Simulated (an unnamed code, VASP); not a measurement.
# One calculation of AlGaN2, two programs

The input INCAR:

```
SYSTEM = AlGaN2
PREC     = Accurate       ! precision mode
ENCUT    = 520            ! plane-wave cutoff, eV
EDIFF    = 1E-7           ! SCF threshold, eV
ISMEAR   = -1             ! smearing method
SIGMA    = 0.02           ! smearing width, eV
LREAL    = .False.        ! projectors in reciprocal space
LASPH    = .True.         ! aspherical terms in the spheres
NELM     = 100            ! most SCF steps
ALGO     = Fast           ! electronic algorithm
ISIF     = 2              ! what is computed and relaxed
LWAVE    = .False.        ! write WAVECAR
LCHARG   = .True.         ! write CHGCAR
GGA      = PE             ! functional
LELF     = .True.         ! ELF
LVHAR    = .True.       
NBANDS   = 21             ! bands
```

File KPOINTS:

```
Automatic mesh
0
Gamma
  10 10 10
  0 0 0
```

The input POSCAR:

```
AlGaN2
1.0
    1.5242979416      0.8800538269      5.1771743941
   -1.5242979416      0.8800538269      5.1771743941
    0.0000000000     -1.7601076539      5.1771743941
Al Ga N
1 1 2
Direct
    0.9994273870     -0.0005726130     -0.0005726130
    0.4986297554      0.4986297554      0.4986297554
    0.3732764284      0.3732764284      0.3732764284
    0.8786664292      0.8786664292      0.8786664292
```

Input for the unnamed code:

```yaml
crystal:
  lattice:
    - [1.5242979416, 0.8800538269, 5.1771743941]
    - [-1.5242979416, 0.8800538269, 5.1771743941]
    - [0.0, -1.7601076539, 5.1771743941]
  atoms:
    - { symbol: Al, position: [0.999427387, -0.000572613, -0.000572613] }
    - { symbol: Ga, position: [0.4986297554, 0.4986297554, 0.4986297554] }
    - { symbol: "N", position: [0.3732764284, 0.3732764284, 0.3732764284] }
    - { symbol: "N", position: [0.8786664292, 0.8786664292, 0.8786664292] }
kpoints:
  mp_grid: { grid: [10, 10, 10] }
  band_path:
    path:
      - [0.0, 0.0, 0.0]
      - [-0.5, -0.5, -0.5]
      - [-0.5, -0.1875000281, -0.8124999719]
      - [-0.1875000281, 0.1875000281, -0.5]
      - [0.0, 0.0, -0.5]
      - [0.0, 0.343750014, -0.343750014]
      - [-0.343750014, 0.0, -0.656249986]
      - [-0.5, 0.0, -0.5]
    npoints: 1
hamiltonian:
  xc: pbe
scf:
  occupations: { method: fermi_dirac, width: 0.02 }
  n_extra_bands: 5
output:
  forces: true
  stress: true
  eigenvalues: true
```

Change from the starting cell: epitaxial_xy strain -2.8%.

Alike in both runs: task single point; functional PBE; k mesh 10 × 10 × 10; occupations fermi-dirac, width 0.02 eV; no spin polarisation.

|  | VASP | unnamed code |
| --- | --- | --- |
| version | VASP 6.6.1 | unnamed code |
| potentials or method | VASP PAW PBE potentials, release 64 (Al, Ga_d, N) | plane waves, PAW |
| plane-wave cutoff (eV) | 520 | 420 |
| valence electrons in the cell | 26 | 26 |

|  | VASP | unnamed code | unnamed code less VASP |
| --- | --- | --- | --- |
| gap on the k mesh at the Fermi level (eV) | 2.85 | 2.84 | -0.009 |
| pressure (GPa) | 15.4 | 15.6 | +0.13 |
| largest component of the traceless stress (GPa) | 9.63 | 9.59 | -0.041 |
| rms of the force components (eV/Å) | 0.041 | 0.039 | -0.0020 |

Atom by atom the forces differ by 0.006 eV/Å (rms over components). With one functional, cell and mesh, what is left measures potentials, basis and numerics.

Caveats: so large a pressure means that the cell lies far from this level's equilibrium, or that cutoff or potentials fall short (VASP). A k mesh can miss the band edges.
